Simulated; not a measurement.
## Harmonic thermodynamics of In$_{2}$PN

The calculation used DFT PBE, scalar-relativistic, plane waves, PAW. Settings: 420 eV plane-wave cutoff, Γ-centred 12×12×8 mesh, Fermi-Dirac smearing of 0.15 eV. No spin polarisation. Phonons by linear response, acoustic sum rule imposed.

Equilibrium structure at this level:
Space group P3m1 (No. 156). a = 3.876 Å, b = 3.876 Å, c = 6.455 Å, α = 90.00°, β = 90.00°, γ = 120.00°
```tsv
atom	site	symmetry	x	y	z
In	1a	3m.	0.0000	0.0000	0.5373
In	1c	3m.	0.6667	0.3333	0.9678
P	1c	3m.	0.6667	0.3333	0.3686
N	1a	3m.	0.0000	0.0000	0.8764
```

The cell was built by swapping an element in a database structure (itself possibly hypothetical) and relaxing; it need not be the stable form of this composition. In a metal, frequencies and elastic constants depend on the k mesh and the smearing, soft modes and shear constants most. Spin polarisation was left out, and a magnetic state may lie lower. A semilocal functional can close a gap that the real compound has.

Force constants from linear response on a 3×3×2 q mesh, interpolated to a fine mesh.

Problem. How much zero-point energy does an atom carry?

Solution. 43.3 meV.

Problem. How large are the vibrational entropy and heat capacity at 300 K?

Solution. S = 3.60 k_B and C_V = 2.63 k_B per atom, 88 % of the Dulong–Petit value.

Problem. Tabulate them against temperature.

Solution.
```
T (K) F_vib (meV/atom) S (k_B/atom) C_V (k_B/atom)
  100              38.8          1.28            1.49
  200              21.8          2.59            2.30
  300              -5.0          3.60            2.63
  400             -39.6          4.38            2.78
  500             -80.1          5.01            2.85
  600            -125.6          5.53            2.90
  700            -175.3          5.98            2.92
  800            -228.5          6.37            2.94
  900            -285.0          6.72            2.95
 1000            -344.3          7.03            2.96
```

Cost: 1 run of about 110 core-minutes, on Intel Xeon Processor @ 2.70GHz (shared hosts).